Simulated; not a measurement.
Theory: DFT PBE, scalar-relativistic, plane waves, PAW. All cells share a 420 eV cutoff and Γ-centred k meshes spaced at most about 0.3 Å⁻¹ (about 0.25 or finer for metals, 2π included). No spin polarisation.

Temperature and zero-point effects are left out.

Question: Order these relaxed structures of HfAl3N4 by energy, lowest first, with the energy over the lowest of them.
A.

```
CELL_PARAMETERS angstrom
3.22957 0.00000 0.00000
0.00000 3.22957 0.00000
0.00000 0.00000 9.04312
ATOMIC_POSITIONS crystal
Hf 0.00000 0.00000 0.50000
Al 0.00000 0.00000 0.00000
Al 0.50000 0.50000 0.23409
Al 0.50000 0.50000 0.76591
N 0.50000 0.00000 0.11677
N 0.00000 0.50000 0.35288
N 0.50000 0.00000 0.64712
N 0.00000 0.50000 0.88323
```

B.

```
CELL_PARAMETERS angstrom
4.27236 0.00000 0.00000
0.00000 4.27236 0.00000
0.00000 0.00000 4.27236
ATOMIC_POSITIONS crystal
Hf 0.50000 0.50000 0.50000
Al 0.00000 0.00000 0.50000
Al 0.50000 0.00000 0.00000
Al 0.00000 0.50000 0.00000
N 0.50000 0.50000 0.00000
N 0.00000 0.50000 0.50000
N 0.50000 0.00000 0.50000
N 0.00000 0.00000 0.00000
```

C.

```
CELL_PARAMETERS angstrom
2.93799 0.00000 0.00000
-1.46899 2.54437 0.00000
0.00000 0.00000 10.43962
ATOMIC_POSITIONS crystal
Hf 0.66667 0.33333 0.00000
Al 0.66667 0.33333 0.50000
Al 0.33333 0.66667 0.74297
Al 0.33333 0.66667 0.25703
N 0.00000 0.00000 0.62151
N 0.00000 0.00000 0.13907
N 0.00000 0.00000 0.86093
N 0.00000 0.00000 0.37849
```

Answer: A (0 meV/atom), B (197 meV/atom), C (390 meV/atom). Forms: A P-4m2; B Pm-3m; C P-6m2. Counting N atoms around Al and Hf (those within 1.25 times the shortest such distance or 1.15 times the sum of covalent radii): A has Hf 4, Al 4; B has Hf 6, Al 6; C has Hf 6, Al 6. All come from invented guesses.

These runs have no spin–orbit coupling, which can matter for Hf. A magnetic state wasn't ruled out in cells without spin, among them P-4m2, Pm-3m, P-6m2. Cells relaxed within their symmetry can be saddle points. Some types were kept out of the candidates beforehand, so the set may lack a known form.
